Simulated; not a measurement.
# CaCd2P2: the cost of one run

Method: DFT PBE, scalar-relativistic, plane waves, PAW, unless a step names another level.

1 further run of the same task is left out (set aside as unsound or not needed). Runs told in other sessions of the task aren't counted.

### Step 1. The starting structure

It takes space group P-3m1 (No. 164, trigonal). The conventional cell has a = 4.313 Å, b = 4.313 Å, c = 7.060 Å, α = 90.00°, β = 90.00°, γ = 120.00°. Ca (site symmetry -3m) is surrounded by 6 P at 3.01 Å. Cd (site symmetry 3m) has 4 P at 2.63 to 2.82 Å in its first shell of neighbours. Around P (site symmetry 3m) lie 4 Cd at 2.63 to 2.82 Å and 3 Ca at 3.01 Å.

As a file:

```xyz
5
Lattice="4.3128 0.0000 0.0000 -2.1564 3.7350 0.0000 0.0000 0.0000 7.0595" Properties=species:S:1:pos:R:3 pbc="T T T"
Ca    0.0000    0.0000    0.0000
Cd    0.0000    2.4900    4.5097
Cd    2.1564    1.2450    2.5498
P     2.1564    1.2450    5.3713
P     0.0000    2.4900    1.6882
```

It came out lowest among 29 distinct ends of the trial cells. At a tolerance of 0.02 Å it has space group P-3m1 (No. 164).

### Step 2. Tight relaxation for the response runs, on the response runs' mesh and smearing

Contents of input.yaml:

```yaml
crystal:
  lattice:
    - [4.3127739687, 0.0, 0.0]
    - [-2.1563869844, 3.7349718177, 0.0]
    - [0.0, 0.0, 7.0595043126]
  atoms:
    - { symbol: Ca, position: [0.0, 0.0, 0.0] }
    - { symbol: Cd, position: [0.3333333333, 0.6666666667, 0.6388081908] }
    - { symbol: Cd, position: [0.6666666667, 0.3333333333, 0.3611918092] }
    - { symbol: P, position: [0.6666666667, 0.3333333333, 0.7608635593] }
    - { symbol: P, position: [0.3333333333, 0.6666666667, 0.2391364407] }
basis:
  ecutwfc: 420
kpoints:
  mp_grid: { grid: [6, 6, 4] }
hamiltonian:
  xc: pbe
scf:
  occupations: { method: fixed }
output:
  forces: true
  stress: true
  eigenvalues: true
relax:
  adjacent_minimum: "off"
  f_tol: 0.001
  max_steps: 60
  cell: { stress_tol: 0.01 }
```

Run with:

```console
> dft run input.yaml --threads 3 --pin off --max-ram 7680MiB --backend cpu --events-out ev --progress --plain --runs-dir out
```

**Question.** How long does this run take on 3 threads of Intel Xeon 6975P-C (Granite Rapids), shared host, and how much memory does it need?

About 3.1 s, with a peak of 0.52 GiB.
